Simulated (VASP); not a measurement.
The system is AlP.

```
Al P
1.0
     3.55923    0.00000    0.00000
     0.00000    3.55923    0.00000
     0.00000    0.00000    3.55923
Al P
1 1
Direct
  0.50000 0.50000 0.50000
  0.00000 0.00000 0.00000
```

The cell was built by a generator and needn't be a form met in nature.

```yaml
Program: VASP 6.6.1
Task: relaxation of cell and atoms
Functional: rev-vdW-DF2
Potentials_or_basis: VASP PAW PBE potentials, release 64 (Al, P)
Cutoff: 600 eV
k_mesh: 8 × 8 × 8
Occupations: fermi-dirac, width 0.05 eV
Spin: no spin polarisation
```

At the start: pressure -14.2 GPa; volume 22.54 Å³/atom.

Q: Where does the relaxation end?

A: Over 6 steps the energy falls by 474.8 meV/atom and the volume is 15.21 Å³/atom (-32.5 %); space group Pm-3m (No. 221, to 0.05 Å).

The path:
```
step  energy change (eV)  largest force (eV/Å)  pressure (GPa)  volume (Å³)
   1              0.0000                0.0000          -14.20        45.09
   2             -0.8844                0.0000           -6.78        33.27
   3             -0.9494                0.0000           -0.30        30.52
   4             -0.9493                0.0000            0.47        30.27
   5             -0.9495                0.0000           -0.16        30.47
   6             -0.9495                0.0000            0.00        30.42
```

Final structure:
```yaml
crystal:
  lattice:
    - [3.12163, 0.00000, 0.00000]
    - [0.00000, 3.12163, 0.00000]
    - [0.00000, 0.00000, 3.12163]
  atoms:
    - { symbol: Al, position: [0.50000, 0.50000, 0.50000] }
    - { symbol: P, position: [0.00000, 0.00000, 0.00000] }
```

Caveat: the volume moved by over 15 % at a fixed basis, so the end points are rough; the PAW data sets were made with another functional, which shifts forces and pressure a little.

Time and hardware: the rev-vdW-DF2 cell relaxation behind this (2 atoms in its input) took 98 s (wall time) on one MPI rank of Intel Xeon 6975P-C (Granite Rapids). Command: `mpirun -np 1 vasp_std > vasp.out`. The host was shared, so the time is rough.
